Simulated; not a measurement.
An ordered 8-atom cell of Al₄AsN₃ on the zincblende lattice (P-4m2), relaxed with r2SCAN. The symmetry is P-4m2 (No. 115, tetragonal); a = 3.301 Å, c = 9.380 Å in the conventional setting, 12.78 Å³ an atom. N has 4 Al at 1.93 Å; Al has 4 N at 1.93 Å; Al has 2 N at 1.93 Å and 2 As at 2.35 Å; As has 4 Al at 2.35 Å.

```
N Al As
1.0
     3.30130    0.00000    0.00000
     0.00000    3.30130    0.00000
     0.00000    0.00000    9.37976
N Al As
3 4 1
Direct
  0.00000 0.00000 0.21408
  0.50000 0.50000 0.00000
  0.00000 0.00000 0.78592
  0.00000 0.50000 0.10736
  0.50000 0.00000 0.89264
  0.00000 0.50000 0.67854
  0.50000 0.00000 0.32146
  0.50000 0.50000 0.50000
```

The questions ask for values computed with a PAW code on this geometry. Non-magnetic throughout. Whether this structure exists isn't addressed.

**Question.** Is there a gap with PBE, and of what kind?

**Answer.** With PBE the bands overlap by 1.24 eV (counted from 1, band 21 peaks at X and band 22 bottoms out at M): no gap.

**Question.** How does the gap change from PBE to PBE+SOC (8×8×4)?

**Answer.** PBE+SOC gives no gap: the lowest nominally empty band dips 1.23 eV below the top of the last filled one (its bottom at M, the top at X), so the cell is a metal or semimetal at this level.

**Question.** Estimate the gap with r2SCAN on 8×8×4.

**Answer.** r2SCAN gives no gap: the lowest nominally empty band dips 1.02 eV below the top of the last filled one (its bottom at M, the top at X), so the cell is a metal or semimetal at this level.

Only the levels marked +SOC include spin-orbit coupling.

Timing: 5 timed runs behind this (inputs of 8 atoms) needed 9 to 74 s of wall time each (median 48 s), on 2 threads of AMD EPYC 7R13 (Zen 3), plus one NVIDIA H100 GPU for one of the runs. For example: PBE band structure, 9 s on 2 threads; r2SCAN single point, 14 s on 2 threads; PBE relaxation, 53 s on 2 threads; r2SCAN relaxation, 74 s on 2 threads. The times give a sense of scale, and aren't a controlled comparison. The hosts were shared, and the program was a development build.
